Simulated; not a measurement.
# Calculated field gradients at the nuclei for BaTiO3 under strain

The cell is a diffraction structure from the COD, relaxed with PBE at fixed cell and then changed (z stretched by 3 %, ions relaxed).

```
CELL_PARAMETERS angstrom
4.00600 0.00000 0.00000
0.00000 4.00600 0.00000
0.00000 0.00000 4.12618
ATOMIC_POSITIONS crystal
Ba 0.50000 0.50000 0.50000
Ti 0.00000 0.00000 0.00000
O 0.50000 0.00000 0.00000
O 0.00000 0.50000 0.00000
O 0.00000 0.00000 0.50000
```

Atom numbers follow the list; atoms alike are taken as one site, whose name carries the number of the first.

The numbers come from a DFT calculation (PBE, plane waves and PAW, scalar-relativistic, 420 eV cutoff, Γ-centred 8×8×8 k-points, Fermi–Dirac smearing 0.02 eV).

V_zz is the principal component of the electric field gradient with the largest magnitude, η = (V_xx − V_yy)/V_zz and C_Q = eQV_zz/h.

¹³⁵Ba: I = 3/2, Q = 153.0 mb; ⁴⁹Ti: I = 7/2, Q = 247.0 mb; ¹⁷O: I = 5/2, Q = -25.58 mb. Nuclear quadrupole moments: year-2017 set (Pyykkö).

Task: Give the quadrupolar parameters of the distinct sites.

Result: 

```tsv
site	atoms (order as listed)	first shell	V_zz (10²¹ V/m²)	η	C_Q (MHz)
Ba	1	12 O at 2.83–2.88 Å	0.57	0.00	2.11
Ti	2	6 O at 2.00–2.06 Å	2.51	0.00	15.0
O3	3, 4	2 Ti at 2.00 Å, angle 180°; also 4 Ba at 2.88 Å	2.42	0.41	-1.49
O5	5	2 Ti at 2.06 Å, angle 180°; also 4 Ba at 2.83 Å	3.69	0.00	-2.28
```

An axis of threefold or higher order runs through Ba, Ti and O5, so V_zz lies along it and η is zero. At O3 V_zz points along the line of its two bonds (within 1°).

Without spin–orbit coupling (the program notes it for Ba) the gradients can shift by some per cent, and by up to a factor of two, as the program warns.

Run time: the run behind this (5 atoms in its input) took 12 s on one thread of Arm Neoverse V1, with a peak memory of 0.49 GiB. Launch command: `dft run input.yaml --threads 1 --pin off --max-ram 3072MiB --backend cpu --events-out ev --progress --plain --runs-dir out`. The host was shared, and the program was a development build.
